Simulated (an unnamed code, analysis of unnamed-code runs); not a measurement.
## Al-H pair in Si: local vibrational mode against experiment

How near does this set-up come to the measured local vibrational mode? Subject: Al-H pair in Si. Set-up: LDA, 64-site cell, LDA lattice, 420 eV, k: the single point 1/4 1/4 1/4. The model is a cell of 64 host atoms with Al put on another atom's site and H put in between. The frequencies come from force constants among the defect atom and its neighbours, with the masses of the isotopes named. A local or semilocal functional is the cheapest first rung.

**The experiment.** Si-H stretch, 1H: 2201 cm⁻¹, by IR absorption (quoted in “Local vibrational modes of impurities in silicon”, 2008, M.D. McCluskey, quoting earlier work (1987)).

Program: the unnamed code. Level of theory: plane-wave PAW DFT, LDA; relaxation of all atoms of a defect supercell. Results are calculated unless marked as measured.

### 1. Starting point

The cell holds 65 atoms: 63 Si, 1 Al and 1 H. Cell: a = 10.804 Å, b = 10.804 Å, c = 10.804 Å, α = 90.0°, β = 90.0°, γ = 90.0°. It derives from Si (space group Fd-3m). Nearest the centre at fractional (0.346, 0.346, 0.346): H65 at 0.55 Å, Al8 at 1.00 Å, Si4 at 2.04 Å, Si49 at 2.57 Å, Si42 at 2.57 Å, Si27 at 2.57 Å, Si5 at 3.39 Å, Si6 at 3.39 Å.

The host's primitive cell comes from a first run (plane-wave PAW DFT, LDA; relaxation of the host's cell and atoms): vectors of 3.820, 3.820 and 3.820 Å. That is 19.70 Å³ an atom, 1.6 % under the diffraction cell's volume. The supercell is built on it.

### 2. Relaxation, charge 0

Every later number rests on the structure around the defect, so the atoms are relaxed at the host's lattice first.

relax/input.yaml reads:

```yaml
relax:
  f_tol: 0.01
  max_steps: 80
  random_displacement: { amplitude: 0.02, seed: 345 }
crystal:
  lattice:
    - [10.80396092, 0.0, 0.0]
    - [0.0, 10.80396092, 0.0]
    - [0.0, 0.0, 10.80396092]
  atoms:
    - { symbol: Si, position: [0.0, 0.0, 0.25] }
    - { symbol: Si, position: [0.0, 0.25, 0.0] }
    - { symbol: Si, position: [0.25, 0.0, 0.0] }
    - { symbol: Si, position: [0.236643787, 0.236643787, 0.236643787] }
    - { symbol: Si, position: [0.125, 0.125, 0.375] }
    - { symbol: Si, position: [0.125, 0.375, 0.125] }
    - { symbol: Si, position: [0.375, 0.125, 0.125] }
    - { symbol: Al, position: [0.399046736, 0.399046736, 0.399046736] }
    - { symbol: Si, position: [0.0, 0.0, 0.75] }
    - { symbol: Si, position: [0.0, 0.25, 0.5] }
    - { symbol: Si, position: [0.25, 0.0, 0.5] }
    - { symbol: Si, position: [0.25, 0.25, 0.75] }
    - { symbol: Si, position: [0.125, 0.125, 0.875] }
    - { symbol: Si, position: [0.125, 0.375, 0.625] }
    - { symbol: Si, position: [0.375, 0.125, 0.625] }
    - { symbol: Si, position: [0.375, 0.375, 0.875] }
    - { symbol: Si, position: [0.0, 0.5, 0.25] }
    - { symbol: Si, position: [0.0, 0.75, 0.0] }
    - { symbol: Si, position: [0.25, 0.5, 0.0] }
    - { symbol: Si, position: [0.25, 0.75, 0.25] }
    - { symbol: Si, position: [0.125, 0.625, 0.375] }
    - { symbol: Si, position: [0.125, 0.875, 0.125] }
    - { symbol: Si, position: [0.375, 0.625, 0.125] }
    - { symbol: Si, position: [0.375, 0.875, 0.375] }
    - { symbol: Si, position: [0.0, 0.5, 0.75] }
    - { symbol: Si, position: [0.0, 0.75, 0.5] }
    - { symbol: Si, position: [0.25, 0.5, 0.5] }
    - { symbol: Si, position: [0.25, 0.75, 0.75] }
    - { symbol: Si, position: [0.125, 0.625, 0.875] }
    - { symbol: Si, position: [0.125, 0.875, 0.625] }
    - { symbol: Si, position: [0.375, 0.625, 0.625] }
    - { symbol: Si, position: [0.375, 0.875, 0.875] }
    - { symbol: Si, position: [0.5, 0.0, 0.25] }
    - { symbol: Si, position: [0.5, 0.25, 0.0] }
    - { symbol: Si, position: [0.75, 0.0, 0.0] }
    - { symbol: Si, position: [0.75, 0.25, 0.25] }
    - { symbol: Si, position: [0.625, 0.125, 0.375] }
    - { symbol: Si, position: [0.625, 0.375, 0.125] }
    - { symbol: Si, position: [0.875, 0.125, 0.125] }
    - { symbol: Si, position: [0.875, 0.375, 0.375] }
    - { symbol: Si, position: [0.5, 0.0, 0.75] }
    - { symbol: Si, position: [0.5, 0.25, 0.5] }
    - { symbol: Si, position: [0.75, 0.0, 0.5] }
    - { symbol: Si, position: [0.75, 0.25, 0.75] }
    - { symbol: Si, position: [0.625, 0.125, 0.875] }
    - { symbol: Si, position: [0.625, 0.375, 0.625] }
    - { symbol: Si, position: [0.875, 0.125, 0.625] }
    - { symbol: Si, position: [0.875, 0.375, 0.875] }
    - { symbol: Si, position: [0.5, 0.5, 0.25] }
    - { symbol: Si, position: [0.5, 0.75, 0.0] }
    - { symbol: Si, position: [0.75, 0.5, 0.0] }
    - { symbol: Si, position: [0.75, 0.75, 0.25] }
    - { symbol: Si, position: [0.625, 0.625, 0.375] }
    - { symbol: Si, position: [0.625, 0.875, 0.125] }
    - { symbol: Si, position: [0.875, 0.625, 0.125] }
    - { symbol: Si, position: [0.875, 0.875, 0.375] }
    - { symbol: Si, position: [0.5, 0.5, 0.75] }
    - { symbol: Si, position: [0.5, 0.75, 0.5] }
    - { symbol: Si, position: [0.75, 0.5, 0.5] }
    - { symbol: Si, position: [0.75, 0.75, 0.75] }
    - { symbol: Si, position: [0.625, 0.625, 0.875] }
    - { symbol: Si, position: [0.625, 0.875, 0.625] }
    - { symbol: Si, position: [0.875, 0.625, 0.625] }
    - { symbol: Si, position: [0.875, 0.875, 0.875] }
    - { symbol: H, position: [0.316442, 0.316442, 0.316442] }
basis:
  ecutwfc: 420
  xc_grid: 2
hamiltonian:
  xc: lda
kpoints:
  mp_grid: { grid: [1, 1, 1], shift: [0.25, 0.25, 0.25] }
scf:
  occupations: { method: fermi_dirac, width: 0.01 }
  max_iter: 120
output:
  forces: true
checkpoint:
  write: "../relax.run"
  compress: false
  write_wavefunctions: true
  write_every: 100000
```

Run with:

```
> dft run input.yaml --threads 2 --pin off --max-ram 4710MiB --backend cpu --events-out ev --progress --plain --runs-dir out
```

Numbers of over 12 decimals in the logs are rounded to 6 here.

Output:

```text
[... repeated set-up lines and file paths are left out, and long positions are rounded to six places ...]
Engine: dft, aarch64-unknown-linux-gnu
Pseudopotentials: kind: paw
Pseudopotential: Si, paw, valence charge 4, recommended cutoff 420 eV (normal), Si.paw
Pseudopotential: Al, paw, valence charge 3, recommended cutoff 420 eV (normal), Al.paw
Pseudopotential: H, paw, valence charge 1, recommended cutoff 420 eV (normal), H.paw
Functional definition: SPW92
  exchange = slater_x
  correlation = pw_c
Crystal: 65 atoms, lattice volume = 1261.099 Å³
Basis set: ecut = 420 eV, 24573 PW (Γ), exchange–correlation on 150×150×150 points (8 copies of the dense FFT grid, shifted against one another)
Bands: 193, of which v1, the nominal top of the filled ones, is band 128 counted from 1 (127 counted from 0)
Symmetry: 1 space group operations
k-points: 1
Non-local potential: Si, projectors of the file, l = 0: 2, l = 1: 2, l = 2: 2
Non-local potential: Al, projectors of the file, l = 0: 2, l = 1: 2, l = 2: 1
Non-local potential: H, projectors of the file, l = 0: 2, l = 1: 1
PAW form: soft (Blöchl's): semilocal exchange-correlation on the pseudo side does not see the compensation charge
PAW frozen core: Si, regenerated for the run's functional, and the local potential with it (the file was generated under x = pbe(κ = 0.804, μ = 0.219515), c = pbe(β = 0.066725))
PAW frozen core: Al, regenerated for the run's functional, and the local potential with it (the file was generated under x = pbe(κ = 0.804, μ = 0.219515), c = pbe(β = 0.066725))
PAW one-centre angular grid: Si, 110 points (default); XC on 64 Gauss nodes
PAW one-centre angular grid: Al, 110 points (default); XC on 64 Gauss nodes
PAW one-centre angular grid: H, 110 points (default); XC on 64 Gauss nodes
Initial density: superposition of atomic densities (neutral atoms: chi_scale 0, normalization atom), corrected by the library's trained network
Initial wavefunctions: pseudopotential atomic-orbital guess
Functional: x = slater, c = lda
SCF iter   1: F=—  HF=-38871.111143 eV  |F-HF|=—  |Δ(HF+E_count)|=         —  Δρ=4.97e-3  dr2=2.33e-1  ethr=1.77e-3  ⟨swp⟩=7.0  Hψ=971  notcnv=0  defer=14
preconditioner: auto → Resta (q_TF=auto, 2.092 Å⁻¹)  ε∞=5.5  [insulator: Δε(μ)=0.973 eV  Ē_g=7.874 eV  σ=0.010 eV  W_gap=1.00  n_scr=178 (ndim 8)  ℏωp=16.7 eV  f_vac=0.000  D(μ)=0.00/eV (n_scr^D=0)  ε∞_Penn≈5.5]
SCF iter   2: F=—  HF=-38871.073309 eV  |F-HF|=—  |Δ(HF+E_count)|=   3.78e-2  Δρ=2.78e-3  dr2=6.78e-2  ethr=9.12e-5  ⟨swp⟩=1.0  Hψ=222  notcnv=0  defer=50
SCF iter   3: F=—  HF=-38871.057731 eV  |F-HF|=—  |Δ(HF+E_count)|=   1.56e-2  Δρ=2.64e-4  dr2=1.68e-3  ethr=2.65e-5  ⟨swp⟩=3.0  Hψ=268  notcnv=0  defer=59
SCF iter   4: F=—  HF=-38871.056586 eV  |F-HF|=—  |Δ(HF+E_count)|=   1.15e-3  Δρ=7.52e-5  dr2=1.06e-4  ethr=6.56e-7  ⟨swp⟩=2.0  Hψ=193  notcnv=0  defer=59
SCF iter   5: F=—  HF=-38871.056591 eV  |F-HF|=—  |Δ(HF+E_count)|=   5.07e-6  Δρ=1.68e-5  dr2=7.48e-6  ethr=4.16e-8  ⟨swp⟩=2.0  Hψ=208  notcnv=0  defer=59
SCF iter   6: F=-38871.056591 eV  HF=-38871.056591 eV  |F-HF|=5.62e-8  |Δ(HF+E_count)|=   2.04e-7  Δρ=5.06e-6  dr2=3.43e-7  ethr=9.77e-10  ⟨swp⟩=4.0  Hψ=527  notcnv=0
SCF 1 converged in 6 iterations: F = -38871.056591 eV  dr2 = 3.43e-7
  greatest PAW one-centre occupation: 0.654 electrons in one spin orbital (limit 2), on the Si atom at site 3 (counted from 0), in its partial waves of l = 0
relax step   1: F+E_penalty+E_count = -38871.05659090 eV  Δ(F+E_penalty+E_count) = +0.000e0 eV  max|allowed force component| = 1.767e0 eV/Å  Δτ_max = 0.0000 Å  (6 SCF iters, dr2 threshold 2.50e-6 eV, accepted)
[... the SCF cycles and remarks between the steps are left out from here to the last step ...]
relax step   2: F+E_penalty+E_count = -38871.78540704 eV  Δ(F+E_penalty+E_count) = -7.288e-1 eV  max|allowed force component| = 3.310e-1 eV/Å  Δτ_max = 0.1154 Å  (5 SCF iters, dr2 threshold 1.00e-4 eV, accepted)
relax step   3: F+E_penalty+E_count = -38871.84305908 eV  Δ(F+E_penalty+E_count) = -5.765e-2 eV  max|allowed force component| = 8.170e-2 eV/Å  Δτ_max = 0.0387 Å  (5 SCF iters, dr2 threshold 6.85e-6 eV, accepted)
relax step   4: F+E_penalty+E_count = -38871.84482432 eV  Δ(F+E_penalty+E_count) = -1.765e-3 eV  max|allowed force component| = 3.195e-2 eV/Å  Δτ_max = 0.0146 Å  (4 SCF iters, dr2 threshold 4.17e-7 eV, accepted)
relax step   5: F+E_penalty+E_count = -38871.84531967 eV  Δ(F+E_penalty+E_count) = -4.953e-4 eV  max|allowed force component| = 2.000e-2 eV/Å  Δτ_max = 0.0117 Å  (4 SCF iters, accepted)
relax step   6: F+E_penalty+E_count = -38871.84594159 eV  Δ(F+E_penalty+E_count) = -6.219e-4 eV  max|allowed force component| = 2.915e-2 eV/Å  Δτ_max = 0.0239 Å  (5 SCF iters, accepted)
relax step   7: F+E_penalty+E_count = -38871.84744107 eV  Δ(F+E_penalty+E_count) = -1.499e-3 eV  max|allowed force component| = 4.910e-2 eV/Å  Δτ_max = 0.0350 Å  (5 SCF iters, dr2 threshold 3.33e-7 eV, accepted)
relax step   8: F+E_penalty+E_count = -38871.85006653 eV  Δ(F+E_penalty+E_count) = -2.625e-3 eV  max|allowed force component| = 6.546e-2 eV/Å  Δτ_max = 0.0422 Å  (4 SCF iters, dr2 threshold 2.41e-6 eV, accepted)
relax step   9: F+E_penalty+E_count = -38871.85499434 eV  Δ(F+E_penalty+E_count) = -4.928e-3 eV  max|allowed force component| = 8.477e-2 eV/Å  Δτ_max = 0.0568 Å  (4 SCF iters, dr2 threshold 4.28e-6 eV, accepted)
relax step  10: F+E_penalty+E_count = -38871.86374723 eV  Δ(F+E_penalty+E_count) = -8.753e-3 eV  max|allowed force component| = 1.184e-1 eV/Å  Δτ_max = 0.0752 Å  (4 SCF iters, dr2 threshold 7.19e-6 eV, accepted)
relax step  11: F+E_penalty+E_count = -38871.87757582 eV  Δ(F+E_penalty+E_count) = -1.383e-2 eV  max|allowed force component| = 1.503e-1 eV/Å  Δτ_max = 0.0921 Å  (4 SCF iters, dr2 threshold 1.40e-5 eV, accepted)
relax step  12: F+E_penalty+E_count = -38871.89560314 eV  Δ(F+E_penalty+E_count) = -1.803e-2 eV  max|allowed force component| = 1.688e-1 eV/Å  Δτ_max = 0.1000 Å  (4 SCF iters, dr2 threshold 2.26e-5 eV, accepted)
relax step  13: F+E_penalty+E_count = -38871.91385278 eV  Δ(F+E_penalty+E_count) = -1.825e-2 eV  max|allowed force component| = 1.607e-1 eV/Å  Δτ_max = 0.0919 Å  (4 SCF iters, dr2 threshold 2.85e-5 eV, accepted)
relax step  14: F+E_penalty+E_count = -38871.94282155 eV  Δ(F+E_penalty+E_count) = -2.897e-2 eV  max|allowed force component| = 8.435e-2 eV/Å  Δτ_max = 0.1952 Å  (4 SCF iters, dr2 threshold 2.34e-5 eV, accepted)
relax step  15: F+E_penalty+E_count = -38871.93002406 eV  Δ(F+E_penalty+E_count) = +1.280e-2 eV  max|allowed force component| = 2.906e-1 eV/Å  Δτ_max = 0.1034 Å  (5 SCF iters, dr2 threshold 1.96e-6 eV, rejected (line search))
relax step  16: F+E_penalty+E_count = -38871.94557044 eV  Δ(F+E_penalty+E_count) = -2.749e-3 eV  max|allowed force component| = 1.227e-2 eV/Å  Δτ_max = 0.0509 Å  (6 SCF iters, accepted)
relax step  17: F+E_penalty+E_count = -38871.94560199 eV  Δ(F+E_penalty+E_count) = -3.156e-5 eV  max|allowed force component| = 1.013e-2 eV/Å  Δτ_max = 0.0053 Å  (4 SCF iters, accepted)
SCF iter   1: F=—  HF=-38871.946663 eV  |F-HF|=—  |Δ(HF+E_count)|=         —  Δρ=1.41e-4  dr2=1.76e-4  ethr=7.93e-7  ⟨swp⟩=5.0  Hψ=536  notcnv=0  defer=57
SCF iter   2: F=—  HF=-38871.946636 eV  |F-HF|=—  |Δ(HF+E_count)|=   2.69e-5  Δρ=7.65e-5  dr2=4.96e-5  ethr=6.87e-8  ⟨swp⟩=1.0  Hψ=222  notcnv=0  defer=57
SCF iter   3: F=—  HF=-38871.945657 eV  |F-HF|=—  |Δ(HF+E_count)|=   9.79e-4  Δρ=4.65e-6  dr2=4.43e-7  ethr=1.94e-8  ⟨swp⟩=3.0  Hψ=251  notcnv=0  defer=57
SCF iter   4: F=-38871.945657 eV  HF=-38871.945657 eV  |F-HF|=1.75e-8  |Δ(HF+E_count)|=   3.56e-8  Δρ=1.51e-6  dr2=4.57e-8  ethr=3.91e-11  ⟨swp⟩=5.0  Hψ=585  notcnv=0
SCF 18 converged in 4 iterations: F = -38871.945657 eV  dr2 = 4.57e-8
relax step  18: F+E_penalty+E_count = -38871.94565692 eV  Δ(F+E_penalty+E_count) = -5.493e-5 eV  max|allowed force component| = 5.858e-3 eV/Å  Δτ_max = 0.0107 Å  (4 SCF iters, accepted)
NSCF: frozen V_eff on 1 k-points
the band table was solved once a step of the walk had ended and its energy, with any forces and stress, was formed, with the checks that follow a solve (947 applications of the Hamiltonian). They found nothing against the state; [...]
SCF converged after 4 iterations
Free energy (F): -38871.945657 eV
Harris-Foulkes:  -38871.945657 eV  (|F-HF|=1.75e-8)
Internal energy: -38871.945657 eV  (E = F + TS)
E sigma→0 (E₀):  -38871.945657 eV
Fermi energy:    6.469936 eV
--- Per-component energies (eV) ---
  E_band       = 281.498636
  E_kinetic    = 2609.369994
  E_local      = -1791.950562  (includes V_loc(G=0)·N_el)
  E_nonlocal   = 1725.132581
  E_hartree    = 475.455540
  E_xc         = -3511.096886
  E_vxc        = -3022.799204  (∫ρ·V_xc dr)
  E_paw        = -31074.465617  (= ΣΔE_a)
  E_vpaw       = -189.164289  (= ΣTr[D̂ρ^β])
  E_aug_tail   = -0.000843  (compensation charges beyond the density's cutoff)
  E_ewald      = -7309.758416
  E_core_change = 5.368552  (= ΣΔE_core)
  E_smearing   = -0.000000  (= −TS)
  E_closure    = 0.000000  (closes the sum)
  Σ components = -38871.945657   (vs F -38871.945657, Δ=0.00e0)
--- Forces (eV/Å), atoms counted from 1 ---
  atom   1  Si     0.00068934     0.00116986    -0.00275168
  atom   2  Si     0.00070747    -0.00005383     0.00371046
  [... 1 atom left out ...]
  atom   4  Si    -0.00160311     0.00055235     0.00091216
  atom   5  Si    -0.00053565    -0.00104863     0.00065341
  atom   6  Si     0.00061229    -0.00010843    -0.00007766
  atom   7  Si     0.00038462    -0.00028560    -0.00211974
  atom   8  Al    -0.00046967    -0.00027109    -0.00188255
  [... 6 atoms left out ...]
  atom  15  Si     0.00569471    -0.00250364     0.00093836
  [... 11 atoms left out ...]
  atom  27  Si     0.00020454     0.00043444     0.00200187
  [... 14 atoms left out ...]
  atom  42  Si    -0.00058715    -0.00073036     0.00224101
  [... 6 atoms left out ...]
  atom  49  Si    -0.00113084     0.00145946    -0.00071593
  [... 15 atoms left out ...]
  atom  65  H      0.00049482     0.00045191    -0.00128034
  max |Σ_I F_I| component: 2.62e-5 eV/Å
--- Band table (eV) ---
  k-point 0: bands = ["-5.6688", "-5.1355", "-5.1281", "-5.1059", [... 185 left out ...] "10.2885", "10.3271", "10.3630", "10.3950"]
--- Relaxed structure (18 steps of the walk, 17 accepted, 0 SCFs on fresh bases) ---
  F+E_penalty+E_count = -38871.94565692 eV   max|allowed force component| = 5.858e-3 eV/Å
  atoms:
    - { symbol: Si, position: [-0.002464, -0.003638, 0.248906] }
    - { symbol: Si, position: [-0.002465, 0.248578, -0.003323] }
    [... 1 atom left out ...]
    - { symbol: Si, position: [0.236627, 0.239330, 0.239636] }
    - { symbol: Si, position: [0.120525, 0.119067, 0.375159] }
    - { symbol: Si, position: [0.120554, 0.374866, 0.119369] }
    - { symbol: Si, position: [0.382154, 0.127258, 0.127544] }
    - { symbol: Al, position: [0.397125, 0.387360, 0.387631] }
    [... 6 atoms left out ...]
    - { symbol: Si, position: [0.374885, 0.121442, 0.627317] }
    [... 11 atoms left out ...]
    - { symbol: Si, position: [0.250230, 0.506078, 0.506352] }
    [... 14 atoms left out ...]
    - { symbol: Si, position: [0.505735, 0.238904, 0.505181] }
    [... 6 atoms left out ...]
    - { symbol: Si, position: [0.505796, 0.504899, 0.239196] }
    [... 15 atoms left out ...]
    - { symbol: H, position: [0.252701, 0.341815, 0.342410] }
```

The job ended after 4.5 min (2 threads of Arm Neoverse V1, shared host; peak memory 1.5 GiB; 8.9 min of CPU time).

(Part 1 of 2 ends here.)

[Logs are printed without paths, hosts, clocks, repeated set-up lines and the standing remarks that a program may print on its own settings, such as how far it seeks lower states.]

[Hosts, paths, dates, database ids (printed as entryN), source tags and the programs' standing remarks are cut or masked in the printed files.]

[For some hosts the program warned that the k-mesh of the response run may be too coarse for force constants and the static dielectric constant; such warnings are not shown here.]
